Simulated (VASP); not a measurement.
# HCl: self-consistent run

HCl, molecule in box, 2 atoms in the cell. RevPBE; PAW potentials Cl, H (PBE set).

The cell is changed on purpose: last atom moved by 0.05 Å along z.

What the run is for: forces.

## Input

INCAR:
```
SYSTEM = HCl
  GGA = RE
  ISMEAR = 0
  SIGMA = 0.03
  LWAVE = .FALSE.
  LCHARG = .FALSE.
  ISIF = 0
  PREC = Accurate
  LASPH = .TRUE.
  LREAL = .FALSE.
  ALGO = Normal
  EDIFF = 1E-8
  NELM = 120
  GGA_COMPAT = .FALSE.
  ENCUT = 590
  EFERMI = MIDGAP
  NELMDL = -8
  NBANDS = 24
  ADDGRID = .FALSE.
```

KPOINTS:
```
k-points
0
Gamma
  1 1 1
```

POSCAR:
```
HCl
1.0
   11.0000000000      0.0000000000      0.0000000000
    0.0000000000     10.0000000000      0.0000000000
    0.0000000000      0.0000000000     10.0000000000
Cl H
1 1
Direct
    0.5508181800      0.4842500000      0.5314800000
    0.4515454500      0.5199500000      0.4803200000
```

Commands:
```
cat potpaw_PBE.64/Cl/POTCAR potpaw_PBE.64/H/POTCAR > POTCAR
mpirun -np 1 vasp_gam > vasp.out
```

## Result

- Gap on the mesh (eV): 6.906
- Fermi level (eV): -4.378

Levels at the zone centre (eV from the valence top there):

| 1 | 2 | 3 |
|---|---|---|
| -0.000 | 0.000 | 6.906 |

The largest force is 0.864 eV/A.

VASP 6.6.1 took 136 s on 1 core (Intel Xeon Platinum 8259CL @ 2.50GHz (Skylake/Cascade Lake)), a shared host.
